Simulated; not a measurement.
# Trial structures of Na2PbI4

Na2PbI4 was placed in 8 structures, borrowed from other compounds or built from prototypes, and relaxed with PBEsol and then r2SCAN+rVV10, symmetry kept. Energies are static, from a final single point; gaps are the least over its mesh and special points. All cells are spin-unpolarised, without nuclear motion, and some may be hypothetical.

```json
{"start": "Cu2HgI4 type (No. 111)", "ends in": "P-42m", "volume (Å³/atom)": "46.00", "energy, r2SCAN+rVV10 (meV/atom)": "141", "gap, r2SCAN+rVV10 (eV)": "2.85", "shaken (PBEsol)": "returns (7 atoms)"}
{"start": "K2PdCl4 type (No. 123)", "ends in": "P4/mmm", "volume (Å³/atom)": "40.60", "energy, r2SCAN+rVV10 (meV/atom)": "272", "gap, r2SCAN+rVV10 (eV)": "metal", "shaken (PBEsol)": "falls 229 meV"}
{"start": "Cu2HgI4 type (No. 121)", "ends in": "I-42m", "volume (Å³/atom)": "45.79", "energy, r2SCAN+rVV10 (meV/atom)": "141", "gap, r2SCAN+rVV10 (eV)": "2.81", "shaken (PBEsol)": "returns (7 atoms)"}
{"start": "K2PdF4 type (No. 12)", "ends in": "Immm", "volume (Å³/atom)": "37.09", "energy, r2SCAN+rVV10 (meV/atom)": "101", "gap, r2SCAN+rVV10 (eV)": "2.44", "shaken (PBEsol)": "returns (7 atoms)"}
{"start": "Al2ZnS4 type (No. 82)", "ends in": "I-4", "volume (Å³/atom)": "45.86", "energy, r2SCAN+rVV10 (meV/atom)": "141", "gap, r2SCAN+rVV10 (eV)": "3.15", "shaken (PBEsol)": "returns (7 atoms)"}
{"start": "Li2VF4 type (No. 139)", "ends in": "I4/mmm", "volume (Å³/atom)": "37.54", "energy, r2SCAN+rVV10 (meV/atom)": "0", "gap, r2SCAN+rVV10 (eV)": "2.18", "shaken (PBEsol)": "returns (7 atoms)"}
{"start": "K2MgH4 type (No. 139)", "ends in": "I4/mmm", "volume (Å³/atom)": "45.21", "energy, r2SCAN+rVV10 (meV/atom)": "199", "gap, r2SCAN+rVV10 (eV)": "2.09", "shaken (PBEsol)": "falls 164 meV"}
{"start": "Li2WS4 type (No. 121)", "ends in": "I-42m", "volume (Å³/atom)": "37.99", "energy, r2SCAN+rVV10 (meV/atom)": "103", "gap, r2SCAN+rVV10 (eV)": "2.56", "shaken (PBEsol)": "falls 87 meV"}
```
Energies count from the lowest cell; the last column tells what a randomly displaced small cell does when relaxed without symmetry, which tests only the distortions that fit it.

Of the symmetric cells the lowest is the one started from Li2VF4 type (No. 139), which ends in I4/mmm (No. 139), 101 meV an atom below the next (K2PdF4 type (No. 12)). With PBEsol some shaken cells land within 15 meV an atom of the lowest symmetric one. Other structures, not tried here, could lie lower.

The cells shaken are PBEsol's, whose volumes can differ from those tabled by ten per cent. The falls are PBEsol's, in meV an atom on the shaken cell's own mesh; a cell that falls isn't a minimum, and its place in the table may change once it distorts.

The cells in order of energy (the first three):
- Li2VF4 type (No. 139): I4/mmm, 37.54 Å³ an atom. Na is surrounded by 6 I at 3.20 Å; Pb is surrounded by 6 I at 3.20–3.22 Å; I is surrounded by 4 Na at 3.20 Å and 1 Pb at 3.22 Å; I is surrounded by 2 Na at 3.20 Å and 2 Pb at 3.20 Å.
- K2PdF4 type (No. 12): Immm, 37.09 Å³ an atom. Na is surrounded by 6 I at 3.21–3.22 Å; Pb is surrounded by 8 I at 3.44 Å; I is surrounded by 3 Na at 3.21–3.22 Å and 2 Pb at 3.44 Å.
- Li2WS4 type (No. 121): I-42m, 37.99 Å³ an atom. Na has 4 I at 3.11 Å; Pb has 4 I at 3.16 Å; I has 2 Na at 3.11 Å and 1 Pb at 3.16 Å.

The lowest symmetric cell:
```
Na Pb I
1.0
    -3.20303    3.20303    6.40260
     3.20303   -3.20303    6.40260
     3.20303    3.20303   -6.40260
Na Pb I
2 1 4
Direct
  0.25000 0.75000 0.50000
  0.75000 0.25000 0.50000
  0.00000 0.00000 0.00000
  0.74875 0.74875 0.00000
  0.25125 0.25125 0.00000
  0.00000 0.50000 0.50000
  0.50000 0.00000 0.50000
```

Spin-orbit coupling is left out; in compounds of Pb, Bi, Tl or Hg it can lower a gap by up to about 1 eV, split its edges or invert the bands.

Wall times with 7 atoms in the input: r2SCAN+rVV10 single point (8 runs), 18 to 62 s each; PBEsol relaxation (16 runs), 29 s to 8.8 min each; r2SCAN+rVV10 relaxation (8 runs), 41 s to 4.7 min each. They ran on 4 threads of various Arm Neoverse and Intel Xeon processors. Launch command: `dft run input.yaml --threads 4 --pin off --max-ram 4608MiB --backend cpu --events-out ev --progress --plain --runs-dir out`. Each time covers all that its run computed. The hosts were shared, so the times are rough. The program was a development build.
